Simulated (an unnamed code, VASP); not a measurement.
Two plane-wave programs on AgI

```
I Ag
1.0
     4.52315    0.00000    0.00000
    -2.26157    3.91716    0.00000
     0.00000    0.00000    7.44062
I Ag
2 2
Cartesian
  0.0000 2.6114 0.0082
  2.2616 1.3057 3.7285
  0.0000 2.6114 2.7820
  2.2616 1.3057 6.5023
```

Alike in both runs: functional PBE; k mesh 7 × 7 × 4; no spin polarisation.

The unnamed code relaxed the structure, and its values are those at the end. VASP's run is a single point on that final structure, the one shown.

|  | VASP | unnamed code |
| --- | --- | --- |
| version | VASP 6.6.1 | unnamed code |
| potentials or method | VASP PAW PBE potentials, release 64 (I, Ag) | PAW plane waves |
| plane-wave cutoff (eV) | 520 | 420 |
| occupations | fermi-dirac, width 0.1 eV | fermi-dirac |
| valence electrons in the cell | 36 | 72 |

|  | VASP | unnamed code | unnamed code less VASP |
| --- | --- | --- | --- |
| pressure (GPa) | 3.3 | 3.4 | +0.08 |

The two sets of potentials don't hold the same shells in valence. The unnamed code warned: «stress_scf_threshold_loose».
